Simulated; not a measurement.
Notes on Cd3PBr3

```yaml
crystal:
  lattice:
    - [3.89222, 6.74151, 0.00000]
    - [-3.89222, 6.74151, 0.00000]
    - [0.00000, 0.00000, 7.27451]
  atoms:
    - { symbol: Cd, position: [0.00000, 0.00000, 0.50000] }
    - { symbol: Cd, position: [0.50000, 0.50000, 0.00000] }
    - { symbol: Cd, position: [0.00000, 0.50000, 0.00000] }
    - { symbol: Cd, position: [0.50000, 0.00000, 0.00000] }
    - { symbol: Cd, position: [0.33330, 0.33340, 0.49350] }
    - { symbol: Cd, position: [0.66670, 0.66660, 0.50650] }
    - { symbol: P, position: [0.33330, 0.33340, 0.84030] }
    - { symbol: P, position: [0.66670, 0.66660, 0.15970] }
    - { symbol: Br, position: [0.16690, 0.16550, 0.33160] }
    - { symbol: Br, position: [0.66760, 0.16690, 0.33160] }
    - { symbol: Br, position: [0.16550, 0.66760, 0.33160] }
    - { symbol: Br, position: [0.83310, 0.83450, 0.66840] }
    - { symbol: Br, position: [0.33240, 0.83310, 0.66840] }
    - { symbol: Br, position: [0.83450, 0.33240, 0.66840] }
```

Single point with r2SCAN, no spin polarisation. Cutoff 500 eV, PAW datasets, 4×4×4 Γ-centred k mesh, fermi-dirac filling (width 0.1 eV).

**Question.** What do density and ELF say about some of the short contacts?

**Answer.** Cd–Br at 2.54 Å: least valence density 0.42 e/Å³ and ELF 0.20 there. Cd–P at 2.52 Å is left out, since its least density falls inside a PAW sphere. These are pseudo-fields; inside the PAW spheres they differ from the all-electron ones.

**Question.** What does the stress say?

**Answer.** The pressure is 5.5 GPa (compression positive), so with the atoms held at these fractions the cell would first expand; the forces are large, so a full relaxation may end otherwise.

**Question.** Which atom feels the largest force, and which way?

**Answer.** The largest is on Br10 (and as large on other atoms): 2.15 eV/Å, components (-0.58, -0.33, -2.04). It makes 99° with the line to a nearest neighbour, Cd5 at 2.54 Å.

**Question.** Which orbitals make up the band edges?

**Answer.** Within 0.7 eV of the edges, the states project mainly on P p (54 %) and Br p (33 %) below the gap and on Cd s (59 %) above it.

**Question.** What is the formation energy?

**Answer.** -0.59 eV an atom against the elements' usual phases (free molecules for gases, crystals otherwise, with no correction for O₂ or N₂), so it is bound against them; other compounds may still compete. Relaxing would lower it.

**Question.** How is the charge shared?

**Answer.** Bader charges in e: Cd +0.71 to +1.08, P -0.79, Br -0.58. In the mean Cd gives up most and P takes most.

**Question.** What is the band gap?

**Answer.** The gap is 2.16 eV, indirect (the least direct gap found is 2.18 eV). A semilocal functional usually gives too small a gap.

Origin: a known structure type with other elements, at an estimated volume, so it need not be a known compound. Caveats: atoms or cell far from equilibrium.

Time and hardware: the run behind this (14 atoms in its input) needed 2.9 min (wall time) on one thread (processor not recorded). The program was a development build.
